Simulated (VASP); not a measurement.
# AgCl, band structure: which settings are enough?

AgCl, Fm-3m (no. 225), 2 atoms in the cell. R2SCAN; PAW potentials Ag, Cl (PBE set). VASP 6.6.1.

Wanted: band energies at the path's corners within 0.02 eV; smallest gap over path and mesh within 0.01 eV.

What the run is for: bands; Route: KPOINTS_OPT.

Band energies at the path's corners: the two highest filled and two next bands alone, counted from the valence top.

POSCAR:
```
AgCl
1.0
    0.0000000000      2.7350000000      2.7350000000
    2.7350000000      0.0000000000      2.7350000000
    2.7350000000      2.7350000000      0.0000000000
Ag Cl
1 1
Direct
    0.0000000000      0.0000000000      0.0000000000
    0.5000000000      0.5000000000      0.5000000000
```

The series start from Plane-wave cutoff (eV): 300; k-point mesh: 6 × 6 × 6; Electronic threshold (eV): 1e-6; Precision mode (PREC): Accurate; Bands in all (NBANDS): 21; Aspherical gradient terms in the spheres (LASPH): yes; Highest l that the mixer handles (LMAXMIX): 4. Each series keeps the choices made before it, and each single choice may use up half of a tolerance.

## Plane-wave cutoff (eV)

| Plane-wave cutoff (eV) | Band energies at the path's corners, largest deviation (eV) | Smallest gap over path and mesh (eV) |
|---|---|---|
| 210 | 0.159 | 1.435 |
| 260 | 0.073 | 1.409 |
| 300 | 0.015 | 1.410 |
| 340 | 0.009 | 1.417 |
| 420 | 0.002 | 1.424 |
| 520 (reference) | 0.000 | 1.425 |

## k-point mesh

| k-point mesh | Band energies at the path's corners, largest deviation (eV) | Smallest gap over path and mesh (eV) |
|---|---|---|
| 2 × 2 × 2 | 0.136 | 1.336 |
| 3 × 3 × 3 | 0.025 | 1.417 |
| 4 × 4 × 4 | 0.004 | 1.421 |
| 5 × 5 × 5 | 0.001 | 1.423 |
| 6 × 6 × 6 | 0.000 | 1.424 |
| 7 × 7 × 7 | 0.000 | 1.424 |
| 9 × 9 × 9 (reference) | 0.000 | 1.424 |

## Electronic threshold (eV)

| Electronic threshold (eV) | Band energies at the path's corners, largest deviation (eV) | Smallest gap over path and mesh (eV) |
|---|---|---|
| 0.001 | 0.005 | 1.413 |
| 0.0001 | 0.007 | 1.411 |
| 1e-5 | 0.000 | 1.421 |
| 1e-6 | 0.000 | 1.421 |
| 1e-7 (reference) | 0.000 | 1.421 |

## Precision mode (PREC)

| Precision mode (PREC) | Band energies at the path's corners, largest deviation (eV) | Smallest gap over path and mesh (eV) | Time (s) |
|---|---|---|---|
| SingleN | 0.003 | 1.418 | 26 |
| Normal | 0.001 | 1.420 | 27 |
| Accurate (reference) | 0.000 | 1.421 | 60 |

## Bands in all (NBANDS)

| Bands in all (NBANDS) | Band energies at the path's corners, largest deviation (eV) | Smallest gap over path and mesh (eV) | Time (s) |
|---|---|---|---|
| 11 | 0.001 | 1.417 | 16 |
| 12 | 0.001 | 1.417 | 17 |
| 13 | 0.001 | 1.417 | 18 |
| 15 | 0.001 | 1.417 | 20 |
| 21 | 0.000 | 1.418 | 26 |
| 31 (reference) | 0.000 | 1.418 | 38 |

## Aspherical gradient terms in the spheres (LASPH)

| Aspherical gradient terms in the spheres (LASPH) | Band energies at the path's corners, largest deviation (eV) | Smallest gap over path and mesh (eV) | Time (s) |
|---|---|---|---|
| yes | 0.000 | 1.417 | 16 |
| no | 0.015 | 1.410 | 16 |

## Highest l that the mixer handles (LMAXMIX)

| Highest l that the mixer handles (LMAXMIX) | Band energies at the path's corners, largest deviation (eV) | Smallest gap over path and mesh (eV) | Time (s) |
|---|---|---|---|
| 4 | 0.000 | 1.417 | 16 |
| 2 | 0.000 | 1.417 | 22 |
| 6 | 0.000 | 1.417 | 22 |

## Question

The rows run from the loosest to the tightest (no order: aspherical gradient terms in the spheres, highest l that the mixer handles). For each series: choose the loosest value from which every tighter one stays within half of the tolerance; where there is no order, keep the first row unless others stay within half of the tolerance and take at least 30 % less time, and then take the fastest.

## Answer

- Plane-wave cutoff (eV): 420
- k-point mesh: 4 × 4 × 4
- Electronic threshold (eV): 1e-5
- Precision mode (PREC): SingleN
- Bands in all (NBANDS): 11
- Aspherical gradient terms in the spheres (LASPH): yes
- Highest l that the mixer handles (LMAXMIX): 4

## All choices together

| Input | Band energies at the path's corners, largest deviation (eV) | Smallest gap over path and mesh (eV) |
|---|---|---|
| the program's defaults (naive) | 0.033 | 1.395 |
| chosen settings | 0.008 | 1.417 |
| reference settings throughout | 0.000 | 1.425 |

The tolerance is met.

## The input

INCAR:
```
METAGGA = R2SCAN
ISMEAR = 0
SIGMA = 0.03
LWAVE = F
LCHARG = F
NBANDS = 11
PREC = SingleN
LASPH = T
LREAL = F
ALGO = Normal
EDIFF = 1E-5
NELM = 120
GGA_COMPAT = F
ENCUT = 420
EFERMI = MIDGAP
LMAXMIX = 4
LMIXTAU = T
```

KPOINTS:
```
Automatic mesh
0
Gamma
  4 4 4
  0 0 0
```

KPOINTS_OPT:
```
path GXWKGLUWLK,UX
5
line-mode
reciprocal
 0.0000000000  0.0000000000  0.0000000000  G
 0.5000000000  0.0000000000  0.5000000000  X

 0.5000000000  0.0000000000  0.5000000000  X
 0.5000000000  0.2500000000  0.7500000000  W

 0.5000000000  0.2500000000  0.7500000000  W
 0.3750000000  0.3750000000  0.7500000000  K

 0.3750000000  0.3750000000  0.7500000000  K
 0.0000000000  0.0000000000  0.0000000000  G

 0.0000000000  0.0000000000  0.0000000000  G
 0.5000000000  0.5000000000  0.5000000000  L

 0.5000000000  0.5000000000  0.5000000000  L
 0.6250000000  0.2500000000  0.6250000000  U

 0.6250000000  0.2500000000  0.6250000000  U
 0.5000000000  0.2500000000  0.7500000000  W

 0.5000000000  0.2500000000  0.7500000000  W
 0.5000000000  0.5000000000  0.5000000000  L

 0.5000000000  0.5000000000  0.5000000000  L
 0.3750000000  0.3750000000  0.7500000000  K

 0.6250000000  0.2500000000  0.6250000000  U
 0.5000000000  0.0000000000  0.5000000000  X
```

Commands:
```
cat potpaw_PBE.64/Ag/POTCAR potpaw_PBE.64/Cl/POTCAR > POTCAR
mpirun -np 1 vasp_std > vasp.out
```

Limits: r2SCAN gaps are mostly well below measured ones; 5 points a segment give these numbers, but are too few to draw the bands.

The chosen input took VASP 6.6.1 16 s on 1 core (AMD EPYC 9R45 (Zen 5)), a shared host.
